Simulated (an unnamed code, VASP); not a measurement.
**Cross-check of Ga28N27 (start site: Ga_i (6-fold void)) between VASP and the unnamed code**

Wanted: the spread between two codes on one cell, functional and k mesh. The cell is taken from a series of runs on this material, whose earlier steps may have relaxed, scaled, displaced or heated it; both programs get it as it stands.

Main program and level: unnamed code; plane waves, with VASP 6.6.1 beside it; r2SCAN.

### 1. Starting point

The cell holds 55 atoms: 28 Ga and 27 N. Its edges and angles: a = 9.542 Å, b = 9.542 Å, c = 9.542 Å, α = 60.0°, β = 60.0°, γ = 60.0°. It derives from GaN (GaN (F-43m)). Nearest the centre at fractional (0.208, 0.875, 0.708): Ga28 at 0.95 Å, N37 at 1.84 Å, N46 at 1.85 Å, N31 at 1.85 Å, Ga18 at 2.07 Å, Ga3 at 2.08 Å, Ga12 at 2.08 Å, N35 at 2.88 Å. The cell carries charge +2.

Structure file:

```xyz
55
Lattice="0.0000 6.7473 6.7473 6.7473 0.0000 6.7473 6.7473 6.7473 0.0000" Properties=species:S:1:pos:R:3 pbc="T T T"
Ga    0.2177    6.7375    6.7652
Ga    2.2425    2.2345    0.0086
Ga    4.4861   11.0073    6.7631
Ga    8.9900    6.7272    2.2632
Ga    4.4963    2.2340    2.2627
Ga    6.7598   11.2115    9.0358
Ga    4.4874    6.7353   11.0365
Ga    6.7611    9.0093   11.2385
Ga    8.9614   11.2093   11.2375
Ga    6.7461    8.9941    2.2759
Ga    2.2302    4.4782    2.2753
Ga    4.4887    6.7364    2.4933
Ga    8.9782    8.9930    4.5080
Ga    4.4968    4.4902    4.5184
Ga    6.7338    6.7269    4.5190
Ga    4.4898    2.4661    6.7651
Ga    6.7342    4.4906    6.7559
Ga    8.7601    6.7347    6.7637
Ga    6.7450   11.2261    4.5080
Ga    2.2422    6.7448    4.5184
Ga    4.4792    8.9814    4.5187
Ga    8.9896   11.2376    6.7731
Ga    4.4880    6.7360    6.7644
Ga    6.7332    8.9811    6.7729
Ga   11.2267   11.2380    9.0105
Ga    6.7334    6.7444    9.0100
Ga    8.9633    9.0081    9.0360
Ga   11.2359    6.7370    6.7620
N     1.1448    1.1394    1.1685
N     3.3381    3.3329    1.1676
N     5.6017    5.6229    1.1318
N     3.3385    1.1382    3.3621
N     5.6076    3.3628    3.3900
N     7.8608    5.6163    3.3897
N     5.6051    1.1061    5.6505
N     7.8613    3.3619    5.6450
N    10.1189    5.6183    5.6500
N     1.1149    3.3628    3.3926
N     3.3383    5.5864    3.4200
N     5.6386    7.8859    3.4210
N     3.3387    3.3920    5.6151
N     5.6122    5.6114    5.6401
N     7.8324    7.8854    5.6152
N     5.6392    3.3930    7.9158
N     7.8327    5.5865    7.9149
N    10.1223    7.8505    7.8797
N     1.1439    5.5868    5.6151
N     3.3634    7.8600    5.6400
N     5.6376   10.0799    5.6148
N     3.3636    5.6116    7.8887
N     5.6122    7.8602    7.8890
N     7.8616   10.1097    7.8837
N     5.6379    5.5867   10.1093
N     7.8620    7.8557   10.1375
N    10.1158   10.1087   10.1369
```

### 2. The unnamed code: single point, r2SCAN

The unnamed code runs on its PAW soft_1 files.

With cell and atoms fixed, the geometry can't cause a difference; cores, projectors, grids and the points listed under the comparison can.

File input.yaml:

```yaml
crystal:
  checkpoint: "../qp2_M1.relax.run"
  host: checkpoint
total_charge: 2
basis:
  ecutwfc: 500
  xc_grid: 2
hamiltonian:
  xc: r2scan
  pseudopotentials: { kind: paw, paw: { folder: soft_1 } }
kpoints:
  mp_grid: { grid: [2, 2, 2], shift: [0.5, 0.5, 0.5] }
magnetization:
  spin_polarized: true
  initial_magnetization: 1
  spin_locking: { lock_magnetization: hard }
scf:
  occupations: { method: fixed }
  max_iter: 100
output:
  forces: true
  eigenvalues: true
  charged_corrections:
    epsilon: 6.0
    static_epsilon: 10.56
    defect_position: [0.208333, 0.875, 0.708333]
  eigenstates: { localisation: true }
  populations: true
  efg: {}
  band_densities: [{ bands: [v1, v1] }, { bands: [c1, c1] }]
  write_density: true
  write_potential: true
  volumetric_format: npy
  elf: true
checkpoint:
  read: "../qp2_M1.relax.run"
  write: "../qp2_M1.point.run"
  compress: false
  write_wavefunctions: false
  write_every: 100000
```

Command:

```
$ dft run input.yaml --threads 4 --pin off --max-ram 15073MiB --backend cpu --events-out ev --progress --plain --runs-dir out
```

Numbers of over 12 decimals in the logs are rounded to 6 here.

Output:

```text
Warning: This run holds its total moment fixed (magnetization.spin_locking.lock_magnetization: hard) and mixes its density by anderson or broyden (scf.mixing.algorithm, typed or taken by auto). Slabs with a fixed moment have converged under broyden above another state at the same moment, at the default mixing steps and at smaller ones, and under scf.lower_state_search: standard, light or off a state that such a mixer [...]
crystal.checkpoint: the structure is that of <dir>, a `relax` run, at its step 8: its result, under r2scan at a charge of 2 e; 55 atoms read, 0 with a starting moment; crystal.structure_sha256 for this input is
Engine: dft, aarch64-unknown-linux-gnu
Pseudopotentials: kind: paw
Pseudopotential: Ga, paw, valence charge 13, recommended cutoff 500 eV (meta_gga), soft_1/Ga.paw
Pseudopotential: N, paw, valence charge 5, recommended cutoff 500 eV (meta_gga), soft_1/N.paw
Functional definition: r2SCAN
  parameter k0 = 0.174
  parameter k1 = 0.065
  parameter a1 = 4.9479
  exchange = r2scan_x(k0 = k0, k1 = k1, a1 = a1)
  correlation = r2scan_c
Crystal: 55 atoms, lattice volume = 614.353 Å³
Basis set: ecut = 500 eV, 15593 PW (Γ), exchange–correlation on 144×144×144 points (8 copies of the dense FFT grid, shifted against one another)
Bands: 304, of which v1, the nominal top of the filled ones, is band 249 counted from 1 (248 counted from 0)
Symmetry: 1 space group operations
Space group: P1 (ITA 1), of the structure as read, at distance tolerance 8.5e-5 Å
Magnetic group: BNS 1.1 (UNI 1), of the structure as read, at distance tolerance 8.5e-5 Å
k-points: 4 of 8 (time reversal used)
Non-local potential: Ga, projectors of the file, l = 0: 2, l = 1: 2, l = 2: 3, l = 3: 1
Non-local potential: N, projectors of the file, l = 0: 2, l = 1: 2, l = 2: 1
PAW form: soft (Blöchl's): semilocal exchange-correlation on the pseudo side does not see the compensation charge
PAW frozen core: Ga, regenerated for the run's functional (the file was generated under x = pbe(κ = 0.804, μ = 0.219515), c = pbe(β = 0.066725))
PAW frozen core: N, regenerated for the run's functional (the file was generated under x = pbe(κ = 0.804, μ = 0.219515), c = pbe(β = 0.066725))
PAW one-centre angular grid: Ga, 590 points (default); XC on 160 Gauss nodes
PAW one-centre angular grid: N, 302 points (default); XC on 160 Gauss nodes
Initial density: read from a saved state, or passed on in memory by an earlier SCF of this step, an earlier step, the calling program or the single point that the run made first
Stability of the state it starts from, as read at its close in the collinear treatment: not read, because the mixer in use, unlike msr1, does not test its closes by its own steps (another_mixer); its run was given moments
Starting moments: Σ|m| = 1 μB on 55 of 55 sites; this step starts from the density that it was given
Initial wavefunctions: those read from a saved state, or passed on in memory by an earlier step or the calling program
Functional: x = r2scan, c = r2scan; τ floored in thin density (d = 2e-4 eV/Å³)
SCF iter   1: F=—  HF=-116568.381032 eV  |F-HF|=—  |Δ(HF+E_count)|=         —  Δρ=7.84e-7 (↑7.84e-7 ↓7.76e-7)  dr2=1.21e-8  dr2_τ=5.73e-11  dr2_m=2.41e-11  M=1.000 μB ∫|m|=1.106 μB  β_m=1.20  ethr=8.32e-12  ⟨swp⟩=3.0  Hψ=5990  notcnv=0
preconditioner: auto → Resta (q_TF=auto, 2.634 Å⁻¹)  ε∞=4.6  [insulator: Δε(μ)=0.405 eV  Ē_g=17.516 eV  n_scr=168 (ndim 8)  ℏωp=33.4 eV  f_vac=0.002  ε∞_Penn≈4.6]
spin=Collinear: Resta preconditioning applied to the charge; magnetization (m = ρ↑ − ρ↓) channel mixes plain (no charge-response kernel on spin).
SCF iter   2: F=-116568.381032 eV  HF=-116568.381032 eV  |F-HF|=1.09e-8  |Δ(HF+E_count)|=   1.15e-8  Δρ=6.30e-7 (↑6.27e-7 ↓6.30e-7)  dr2=8.03e-9  dr2_τ=3.44e-11  dr2_m=1.10e-12  M=1.000 μB ∫|m|=1.106 μB  ethr=2.43e-12  ⟨swp⟩=5.5  Hψ=10471  notcnv=0
SCF 1 converged in 2 iterations: F = -116568.381032 eV  dr2 = 8.03e-9
  greatest PAW one-centre occupation: 0.995 electrons in one spin orbital (limit 2), on the Ga atom at site 12 (counted from 0), in its partial waves of l = 2
this state was not tested for a lower state beside it, because the mixer in use, unlike msr1, does not test its closes by its own steps (another_mixer; see scf.mixing.algorithm and scf.lower_state_search)
SCF converged after 2 iterations
Magnetization: 1.0000 μB (249.0000 up, 248.0000 down)
Absolute magnetization: 1.0649 μB (∫|ρ↑−ρ↓|, with the PAW one-centre terms)
[...]
k-point 2 ↑: bands = [... 245 lower, 9.2690, 9.3970, 9.5269, 13.2236, 13.6329, 13.9637, 14.4163, 14.5086, ... 51 higher]
  k-point 3 ↓: bands = [... 245 lower, 9.3018, 9.4256, 9.5583, 13.3812, 13.7129, 14.0532, 14.5218, 14.6157, ... 51 higher]
--- Löwdin populations: 55 sites ---
  site symbol       q [e]    m [muB]
     0     Ga     12.1347     0.0132
     1      N      5.7905     0.0161
     2     Ga     12.1363     0.0059
     3      N      5.7905     0.0163
     4     Ga     12.1338     0.0131
     5      N      5.7822     0.0605
     6     Ga     12.1363     0.0060
     7      N      5.7904     0.0165
     8     Ga     12.1371     0.0066
     9      N      5.7857     0.0192
    10     Ga     12.1499     0.0338
    11      N      5.7853     0.0198
    12     Ga     12.1345     0.0134
    13      N      5.7820     0.0622
    14     Ga     12.1501     0.0342
    15      N      5.7853     0.0202
    16     Ga     12.1512     0.0359
    17      N      5.7826     0.0654
    18     Ga     12.1163     0.0039
    19      N      5.7906     0.0082
    20     Ga     12.1163     0.0035
    21      N      5.7904     0.0163
    22     Ga     12.1343     0.0130
    23      N      5.7905     0.0161
[...]
47      N      5.7857     0.0190
    48     Ga     12.1363     0.0059
    49      N      5.7904     0.0164
    50     Ga     12.1371     0.0066
    51      N      5.7857     0.0193
    52     Ga     12.1499     0.0339
    53      N      5.7853     0.0199
    54     Ga     12.2183     0.0608
  spilling = 0.001709 (of n_electrons = 497.000000)
--- Band densities, each state counted as filled ---
  window                                       electrons  max residual (eV)  cut levels
  bands: [v1, v1]                    1.000000 + 1.000000             2.3e-5           0
  bands: [c1, c1]                    1.000000 + 1.000000             2.9e-5           0
```

Wall time 2.1 min (4 threads of Arm Neoverse V1, shared host); peak memory 4.8 GiB.

### 3. VASP: single point, r2SCAN

The same cell, functional and mesh now go to VASP, with its own data sets.

Lines of VASP's logs that name or quote its potential files are left out.

File INCAR:

```
SYSTEM = Ga28N27
PREC = Accurate
ENCUT = 580
EDIFF = 1E-06
NELM = 200
ISMEAR = 0
SIGMA = 0.01
LREAL = Auto
ALGO = Normal
METAGGA = R2SCAN
LASPH = .TRUE.
NELECT = 497
NBANDS = 288
ISPIN = 2
MAGMOM = 0 0 0 0 0 0.01 0 0.01 0.01 0 0 0 0 0 0 0 0 0 0 0 0 0 0 0 0 0 0.01 0.02 0.01 0.01 0.05 0.01 0.02 0.02 0.05 0.02 0.05 0.01 0.01 0.01 0.01 0.01 0.01 0.01 0.01 0.05 0.01 0.01 0.01 0.01 0.01 0.02 0.01 0.02 0.02
LORBIT = 11
LWAVE = .FALSE.
LCHARG = .FALSE.
ISIF = 2
ISYM = 0
NUPDOWN = 1
GGA_COMPAT = .FALSE.
LMIXTAU = .TRUE.
```

File POSCAR:

```
Ga28N27
1.0
    0.0000000000      6.7472908298      6.7472908298
    6.7472908298      0.0000000000      6.7472908298
    6.7472908298      6.7472908298      0.0000000000
Ga N
28 27
Direct
    0.9844696446      0.0181859982      0.0140803093
    0.0000444355      0.0012275287      0.3311216773
    0.9844124988      0.0179281567      0.6469528084
    0.0000268818      0.3353991356      0.9969940517
    0.0000308802      0.3353256464      0.3310602705
    0.9994731543      0.3397017839      0.6621511860
    0.9844282859      0.6512700704      0.0137953615
    0.9994172638      0.6662201105      0.3358261760
    0.9993164239      0.6661741484      0.6619803844
    0.3352320806      0.0020725471      0.9977557900
    0.3351885725      0.0020292301      0.3285083954
    0.3513253808      0.0182008136      0.6470655511
    0.3351526911      0.3329652351      0.9976719055
    0.3343417666      0.3353207014      0.3311449105
    0.3343647231      0.3353921238      0.6626114104
    0.3513540550      0.6512889197      0.0141341618
    0.3343850020      0.6668909194      0.3311630864
    0.3511338147      0.6513034323      0.6470040749
    0.6661237763      0.0019929141      0.9976649123
    0.6684907082      0.0011652693      0.3311397589
    0.6684867353      0.0012245074      0.6626225439
    0.6685007971      0.3353264119      0.9969981546
    0.6678533268      0.3346895142      0.3304686132
    0.6684753595      0.3353150127      0.6625904223
    0.6685465837      0.6668740919      0.9970130835
    0.6684950714      0.6668624909      0.3310794040
    0.6729157004      0.6662869338      0.6621475602
    0.1677037928      0.8344709225      0.8307718054
    0.0861888022      0.0869910799      0.0826761188
    0.0861458381      0.0869085261      0.4078214906
    0.0854401639      0.0823024410      0.7479118313
    0.0860988908      0.4121959091      0.0825971376
    0.0848688678      0.4175610499      0.4135250673
    0.0848584541      0.4175139206      0.7475129866
    0.0853310725      0.7521189456      0.0786010813
    0.0848931672      0.7517316273      0.4133713378
    0.0851741476      0.7521976068      0.7475066778
    0.4179887649      0.0848218946      0.0804084349
    0.4200262940      0.0868489165      0.4079180415
    0.4200451336      0.0869702867      0.7487122346
    0.4200496491      0.4121448484      0.0826688678
    0.4178937844      0.4180107591      0.4137607303
    0.4200280178      0.4121823997      0.7486423770
    0.4201409460      0.7530408707      0.0827298038
    0.4200699272      0.7529765665      0.4078885647
    0.4155643770      0.7522659342      0.7479337383
    0.7453312526      0.0868663771      0.0826698922
    0.7511532344      0.0847306542      0.4137580553
    0.7452621692      0.0868867100      0.7486488920
    0.7511612917      0.4179981290      0.0805201733
    0.7511933456      0.4180190334      0.4137556500
    0.7508073402      0.4176146864      0.7475283162
    0.7453468077      0.7529321446      0.0826405884
    0.7507584370      0.7516966610      0.4135179889
    0.7506605777      0.7517093336      0.7475306122
```

File KPOINTS:

```
Points of the shifted mesh
8
Reciprocal
 0.2500000000  0.2500000000  0.2500000000 1
 0.2500000000  0.2500000000  0.7500000000 1
 0.2500000000  0.7500000000  0.2500000000 1
 0.2500000000  0.7500000000  0.7500000000 1
 0.7500000000  0.2500000000  0.2500000000 1
 0.7500000000  0.2500000000  0.7500000000 1
 0.7500000000  0.7500000000  0.2500000000 1
 0.7500000000  0.7500000000  0.7500000000 1
```

PAW data sets: Ga_d and N (PBE family, release 64).

Command:

```
$ export OMP_NUM_THREADS=3
$ mpirun -np 1 vasp_std
```

Output:

```text
[banner, memory and clock lines left out]
running    1 mpi-ranks, on    1 nodes
[...]
Offloading initialized ...    1 GPUs detected
[...]
|                                                                             |
|               ----> ADVICE to this user running VASP <----                  |
|                                                                             |
|     You enforced a specific xc type in the INCAR file but a different       |
|     [... a line on the potential file left out ...]
|     I HOPE YOU KNOW WHAT YOU ARE DOING!                                     |
|                                                                             |

 LDA part: xc-table for (None), standard interpolation
 POSCAR, INCAR and KPOINTS ok, starting setup
[...]
entering main loop
       N       E                     dE             d eps       ncg     rms          rms(c)
DAV:   1     0.988534578496E+04    0.98853E+04   -0.19158E+05  9312   0.357E+03
DAV:   2     0.199608147755E+04   -0.78893E+04   -0.75210E+04  9216   0.104E+03
DAV:   3    -0.333804523535E+03   -0.23299E+04   -0.21942E+04 10768   0.358E+02
DAV:   4    -0.692791008215E+03   -0.35899E+03   -0.34709E+03  9976   0.138E+02
DAV:   5    -0.741372079614E+03   -0.48581E+02   -0.47936E+02 15544   0.492E+01BRMIX: very serious problems
 the old and the new charge density differ
 old charge density:   499.00000 new  497.00000
    0.372E+01
DAV:   6    -0.604663068974E+03    0.13671E+03   -0.14825E+02 14376   0.657E+01    0.116E+01
DAV:   7    -0.609128078627E+03   -0.44650E+01   -0.51803E+01 10560   0.171E+01    0.966E+00
DAV:   8    -0.609404710964E+03   -0.27663E+00   -0.49593E+00 10856   0.221E+01    0.422E+00
DAV:   9    -0.609651891415E+03   -0.24718E+00   -0.19392E+00 11104   0.748E+00    0.201E+00
[...]
DAV:  20    -0.609547670590E+03   -0.25543E-05   -0.36213E-06  7600   0.133E-02    0.439E-03
DAV:  21    -0.609547673161E+03   -0.25713E-05   -0.68312E-07  5736   0.792E-03    0.256E-03
DAV:  22    -0.609547673498E+03   -0.33704E-06   -0.71014E-07  5688   0.462E-03
   1 F= -.60954767E+03 E0= -.60954767E+03  d E =-.347343E-45  mag=     1.0000
```

OUTCAR, selected parts (step 3):

```text
  FREE ENERGIE OF THE ION-ELECTRON SYSTEM (eV)
  ---------------------------------------------------
  free  energy   TOTEN  =      -609.5476734982 eV

  energy  without entropy=     -609.5476734982  energy(sigma->0) =     -609.54767350

 magnetization (x)
# of ion       s       p       d       tot
------------------------------------------
    1        0.006   0.000  -0.000   0.006
    2        0.002  -0.000   0.000   0.002
    3        0.006   0.001  -0.000   0.007
    4        0.002  -0.000   0.000   0.002
    5        0.002   0.000   0.000   0.002
    6        0.015   0.009   0.000   0.024
    7        0.006   0.001  -0.000   0.007
    8        0.015   0.009   0.000   0.024
    9        0.017   0.009   0.000   0.026
   10        0.002  -0.000  -0.000   0.001
   11        0.002  -0.001   0.000   0.001
   12        0.006   0.000  -0.000   0.006
   13        0.002  -0.001   0.000   0.001
[...]
--------------------------------------------------
tot          0.403   0.319  -0.001   0.721

[... 1 further part left out ...]
```

The run ends at a pressure of 1.78 GPa, with forces up to 0.061 eV/Å.

### 4. Side by side

Known differences besides the potentials themselves: VASP starts from the moments at which the unnamed code ended; VASP keeps PBE cores, the unnamed code makes them for the functional; fixed occupations in the unnamed code, narrow Gaussian smearing in VASP; the cutoff is 500 eV in the unnamed code and 580 eV in VASP (PREC = Accurate, projectors in real space); site moments are counted in spheres of each program's own size. Total energies have different zeros and are not compared.

Compared:

```
                             quantity  unnamed  VASP  difference
total moment, fixed by the input (μB)    1.00  1.00        0.00
                   moment on N37 (μB)    0.05  0.05        0.00
```

The largest component of a force difference here is 38 meV/Å. The cell carries a charge of +2 e against a uniform background, so its pressure also hangs on how the neutralising background is counted, and in a defect's cell a gap may be the spacing between its levels.

### 5. Outcome

```
r.m.s. force difference (single point, r2SCAN) : 14 meV/Å
```

In words: The r.m.s. force difference is 14 meV/Å (single point, r2SCAN), beyond the 12 meV/Å picked in this series as the mark of a large difference. What causes the difference of the single point, r2SCAN pair stays open here. How closely two codes agree says nothing of how well the functional describes the real material.

[Lines on the potential files, build, host, timing and source positions are cut from VASP's logs without a mark.]

[Logs are printed without paths, hosts, clocks, repeated set-up lines and the standing remarks that a program may print on its own settings, such as how far it seeks lower states.]

[Hosts, paths, dates, database ids (printed as entryN), source tags and the programs' standing remarks are cut or masked in the printed files.]

[VASP runs that did not converge can be left out without a line of their own.]
